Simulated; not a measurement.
GdGa2 with scf.convergence.dr2_threshold, hamiltonian.xc, basis.ecutwfc changed

All numbers are calculated (PBEsol, collinear spin, no spin-orbit coupling; PAW set soft_2, 420 eV, k-mesh 9×9×8), not measured. These are the settings of the reference run.

Cell:

```cif
data_structure
_symmetry_space_group_name_H-M 'P 1'
_symmetry_Int_Tables_number 1
_cell_length_a 4.1839
_cell_length_b 4.1839
_cell_length_c 4.0796
_cell_angle_alpha 90.000
_cell_angle_beta 90.000
_cell_angle_gamma 120.000
_cell_volume 61.85
loop_
_atom_site_label
_atom_site_type_symbol
_atom_site_fract_x
_atom_site_fract_y
_atom_site_fract_z
_atom_site_occupancy
Gd1 Gd 0.00000 0.00000 0.00000 1
Ga1 Ga 0.33333 0.66667 0.50000 1
Ga2 Ga 0.66667 0.33333 0.50000 1
```

The reference run of this cell is solved again as a single point with these keys changed:

| key | reference run | changed run |
| --- | --- | --- |
| scf.convergence.dr2_threshold | not typed | 1e-11 |
| hamiltonian.xc | pbesol | r2scan |
| basis.ecutwfc | 420 | not typed |

Question: How far do the results move?

Answer: 

| quantity | reference run | changed run |
| --- | --- | --- |
| pressure (GPa) | 0.0 | 2.2 |
| largest force (eV/Å) | 0.00 | 0.00 |
| gap on the mesh (eV) | 0.00 | 0.00 |
| moment of the cell (μB) | 7.11 | 7.21 |

The Hamiltonian isn't the same, so energies aren't compared. It took 25 iterations.

Caveats: the reference run: Gd without a U keeps its half-filled shell, but its 4f levels lie too near the Fermi level; the reference run: open f or d shells may hold a state above the lowest; a single point, atoms not relaxed again.

Timing: of two timed runs behind this (inputs of 3 atoms), the shorter took 12 s of wall time and the longer 13 s, on 8 threads of Arm Neoverse V2. Among them: PBEsol cell relaxation, 13 s. Launch command: `dft run input.yaml --threads 8 --pin off --max-ram 14336MiB --backend cpu --events-out ev --progress --plain --runs-dir out`. The hosts were shared with other jobs. The program was a development build.
